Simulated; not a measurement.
## Calculated 33S NMR of the central transition for YSF

Cell: a COD entry whose atoms were relaxed with PBE, the cell held.

Space group P6_3/mmc (No. 194); a = 4.0513, c = 16.6700 Å, γ = 120.00°.

| site | Wyckoff | site symmetry | x | y | z |
| --- | --- | --- | --- | --- | --- |
| Y1 | 2c | -6m2 | 0.3333 | 0.6667 | 0.2500 |
| Y3 | 2a | -3m. | 0.0000 | 0.0000 | 0.0000 |
| S | 4f | 3m. | 0.3333 | 0.6667 | 0.0856 |
| F9 | 2d | -6m2 | 0.3333 | 0.6667 | 0.7500 |
| F11 | 2b | -6m2 | 0.0000 | 0.0000 | 0.2500 |

One atom of each set is listed.

The numbers come from a DFT calculation (r2SCAN, plane waves and PAW, scalar-relativistic, 500 eV cutoff, Γ-centred 7×7×2 k-points, Fermi–Dirac smearing 0.02 eV).

33S has I = 3/2 and Q = -69.40 mb (Pyykkö 2018); at 23.5 T its Larmor frequency is ν₀ = 76.9 MHz. Only the quadrupole interaction is simulated: positions count from each site's isotropic chemical shift, and J coupling is left out, as are shift anisotropy and dipolar coupling, which fast spinning averages.

(1) What does the 33S spectrum (fast magic-angle spinning) show for each site?

## Answers

(1) 

| site | first shell | C_Q (MHz) | η | P_Q (MHz) | δ_QIS (ppm) | breadth (kHz) |
| --- | --- | --- | --- | --- | --- | --- |
| S | 4 Y at 2.74 Å | -1.15 | 0.00 | 1.15 | -5.62 | 0.927 |

δ_QIS = −(ν_Q²/30ν₀²)[I(I+1) − 3/4](1 + η²/3) × 10⁶ ppm with ν_Q = 3|C_Q|/[2I(2I−1)]; it falls as 1/B₀² in ppm, and the breadth as 1/B₀ in kHz.

An axis of threefold or higher order runs through S, so V_zz lies along it and η is zero.

Without spin–orbit coupling (the program notes it for Y) the gradients can shift by some per cent, and by up to a factor of two, as the program warns.

Run time: a run of the calculation behind this (12 atoms in its input) needed 80 s of wall time on one thread of Arm Neoverse N1. Launch command: `dft run input.yaml --threads 1 --pin off --max-ram 2560MiB --backend cpu --events-out ev --progress --plain --runs-dir out`. The host was shared, so the time is rough. The program was a development build.
